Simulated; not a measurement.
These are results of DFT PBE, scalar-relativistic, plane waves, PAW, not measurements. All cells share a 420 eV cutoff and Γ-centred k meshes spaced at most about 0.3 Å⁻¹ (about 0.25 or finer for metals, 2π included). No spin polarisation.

Energies over the elements count from the elements' standard structures at the same level, with no fitted energy shifts.

Temperature and zero-point effects are left out. The comparison covers the computed candidates alone. The reference form of C is held partly by dispersion forces, which this level lacks.

A search for ZrC gave 12 distinct relaxed structures, 2 of them from databases. Coordination counts C atoms around Zr (those within 1.25 times the shortest such distance or 1.15 times the sum of covalent radii, 1.27 where that leaves under three).

Q: What is the best candidate for ZrC?

A: The one with the rock salt type, space group Fm-3m (No. 225), reached from: a measured cell (COD). It has a = 4.709 Å, 13.0 Å³/atom, no gap on the mesh. Zr has 6 C at 2.35 Å; C is surrounded by 6 Zr at 2.35 Å. Its energy over the elements is −0.86 eV/atom. It is a structure that the Crystallography Open Database (COD) lists.

```yaml
crystal:
  lattice:
    - [0.00000, 2.35432, 2.35432]
    - [2.35432, 0.00000, 2.35432]
    - [2.35432, 2.35432, 0.00000]
  atoms:
    - { symbol: Zr, position: [0.50000, 0.50000, 0.50000] }
    - { symbol: C, position: [0.00000, 0.00000, 0.00000] }
```

Q: How much higher is the F-43m structure with 16.5 Å³/atom and coordination Zr 4 (reached from: close-packed metal layers stacked A, repeated with a shift to B, changed on relaxing)?

A: 0.62 eV/atom. It has the zinc blende type. Its gap on the mesh is 0.49 eV.

Q: How much higher is the P4/mmm structure with 12.5 Å³/atom and coordination Zr 8 (reached from: random cell)?

A: 1.23 eV/atom. It has the tetragonally distorted caesium chloride type. It has no gap on its mesh.
